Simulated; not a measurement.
# EuCl2 (fluorite): equation of state and elastic constants

An exercise on one series of results from a longer session: the logs are not shown, and one member is left open.

Program: an electronic-structure code. Level of theory: DFT PBE+U (U_eff = 6 eV on Eu 4f), scalar-relativistic, plane waves, PAW. These are calculated values, not measurements.

3 further runs of the same task are left out: 1 that didn't finish, 2 set aside as unsound or not needed.

## The system as given

Symmetry: Fm-3m, No. 225, cubic system. The conventional cell has a = 7.021 Å, b = 7.021 Å, c = 7.021 Å, α = 90.00°, β = 90.00°, γ = 90.00°. Around Eu (site symmetry m-3m) lie 8 Cl at 3.04 Å. Cl (site symmetry -43m) is surrounded by 4 Eu at 3.04 Å.

As a file:

```
CELL_PARAMETERS angstrom
0.00000 3.51061 3.51061
3.51061 0.00000 3.51061
3.51061 3.51061 0.00000
ATOMIC_POSITIONS crystal
Eu 0.00000 0.00000 0.00000
Cl 0.25000 0.25000 0.25000
Cl 0.75000 0.75000 0.75000
```

This cell comes from an earlier session at PBE+U (U_eff = 6 eV on Eu 4f): 28.844 Å³/atom at 0.00 GPa, on a 6×6×6 mesh.

Volume factors to run: 0.980, 1.020, 0.960, 1.040, 1.070, 1.100, 0.945.

The first run:

Contents of input.yaml:

```yaml
crystal:
  lattice:
    - [0.0, 3.487044187, 3.487044187]
    - [3.487044187, 0.0, 3.487044187]
    - [3.487044187, 3.487044187, 0.0]
  atoms:
    - { symbol: Eu, position: [0.0, 0.0, 0.0], spin: 7.59 }
    - { symbol: Cl, position: [0.25, 0.25, 0.25] }
    - { symbol: Cl, position: [0.75, 0.75, 0.75] }
basis:
  ecutwfc: 420
  ecutrho_ratio: 4
kpoints:
  mp_grid: { grid: [6, 6, 6] }
hamiltonian:
  xc: pbe
  hubbard:
    sites:
      - { species: Eu, l: f, u_eff: 6.0, starting_ns: start.occupation_matrices }
    ns_hold: { iters: 6 }
scf:
  occupations: { method: gaussian, width: 0.05 }
  lower_state_search: "off"
output:
  forces: true
  stress: true
  eigenvalues: true
  populations: true
  hubbard: { sites: [{ species: Eu, l: f }] }
magnetization:
  spin_polarized: true
```

start.occupation_matrices holds the open shells' occupation matrices from the neighbouring geometry.

The run is started by

```sh
> dft run input.yaml --threads 2 --pin off --max-ram 2662MiB --backend cpu --events-out ev --progress --plain --runs-dir out
```

Among the steps run: At 0.980 of the relaxed volume; Volume × 1.020; Volume × 0.960; Volume × 1.040; At 1.070 of the relaxed volume; At 1.100 of the relaxed volume; Volume × 0.945.

One of the session's tables, all rows but one given; the rest of the session is left out.

```
volume (Å³/atom)  energy (meV/atom)  pressure (GPa)  gap (eV)  moment of atom 1 (μB)
          27.258              10.51            2.23      3.66                   6.89
          27.690               5.42            1.55      3.72                   6.89
          28.267               1.31            0.74      3.79                   6.90
          28.844               0.00            0.00      3.84                   6.90
          29.421                  ?               ?         ?                      ?
          29.998               4.64           -1.24      3.81                   6.91
          30.863              13.50           -2.01      3.79                   6.92
          31.728              26.18           -2.66      3.78                   6.92
```

Q: Estimate the row for volume (Å³/atom) = 29.421 from the others.

Worked estimate for «energy (meV/atom)». A straight line through the neighbours (28.844, 0.00) and (29.998, 4.64) gives 0.00 + (4.64 − 0.00) × (29.421 − 28.844) / (29.998 − 28.844) = 2.32; a parabola fitted to 4 rows on both sides gives 1.24.

As computed: energy (meV/atom): 1.21; pressure (GPa): -0.66; gap (eV): 3.82; moment of atom 1 (μB): 6.91. In «energy (meV/atom)» the line misses by +1.11 and the parabola by +0.03.

volume (Å³/atom), energy (meV/atom) and a bar:
```
    27.26       10.5 ############
    27.69        5.4 ######
    28.27        1.3 ##
    28.84        0.0 
    29.42        1.2 #
    30.00        4.6 #####
    30.86       13.5 ###############
    31.73       26.2 ##############################
```

To keep in mind: Warnings in the runs' records: stability check not made.

Timing: 9 of the runs behind this (inputs of 3 atoms) needed 4.7 to 43 s of wall time each (median 5.5 s), on 2 threads of Intel Xeon Platinum 8259CL (Skylake/Cascade Lake). For example: PBE+U single point (7 runs), 4.7 to 6.1 s each; PBE+U elastic-constant run, 43 s. This isn't a like-for-like benchmark. The hosts were shared with other jobs. The program was a development build.
